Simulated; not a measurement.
## Structure relaxation of Y3Se

The calculation used DFT PBE, scalar-relativistic, plane waves, PAW. Cutoff 420 eV, Γ-centred k mesh, Gaussian smearing, no spin polarisation in the final step.

Y3Se was placed on the TiAl3 (D0_22) structure type (I4/mmm, No. 139), with Se in place of Ti, Y in place of Al, at a guessed volume.

```
Y Se
1.0
    -2.28584    2.28584    5.10604
     2.28584   -2.28584    5.10604
     2.28584    2.28584   -5.10604
Y Se
3 1
Cartesian
  0.0000 0.0000 5.1060
  2.2858 0.0000 2.5530
  0.0000 2.2858 2.5530
  0.0000 0.0000 0.0000
```

Steps on the 14×14×14 mesh (4 atoms). 4 of 6 steps are shown, and the free energy counts from the last. Trial steps that were taken back and renewals of the plane-wave basis can be among the rows.

```csv
step,ΔF (meV/atom),V (Å³/atom),P (GPa)
1,9.3,26.68,0.85
2,1.1,27.23,0.07
3,0.1,27.23,0.15
6,0.0,27.32,0.00
```

A final relaxation ran on a 14×14×14 mesh. The relaxed crystal, I4/mmm (No. 139):

Space group I4/mmm (No. 139). a = 4.522 Å, b = 4.522 Å, c = 10.691 Å, α = 90.00°, β = 90.00°, γ = 90.00°
| atom | site | symmetry | x | y | z |
| --- | --- | --- | --- | --- | --- |
| Y | 2b | 4/mmm | 0.5000 | 0.5000 | 0.0000 |
| Y | 4d | -4m2 | 0.5000 | 0.0000 | 0.2500 |
| Se | 2a | 4/mmm | 0.0000 | 0.0000 | 0.0000 |

```
Volume per atom          : 27.32 Å³
Density                  : 5.25 g/cm³
Energy over the elements : -0.37 eV/atom
Gap on the 14×14×14 mesh : 0 eV (a metal)
```

Energies over the elements count from the elements' standard structures at the same level, with no empirical corrections.

The final run used a 14×14×14 mesh on its 4-atom cell and 0.10 eV smearing. For metals, differences of a few meV/atom aren't resolved.

A structure relaxed within its symmetry needn't be a true minimum.

Cost: 2 runs of about 4.6 core-minutes in all, on Arm Neoverse V1 (shared hosts).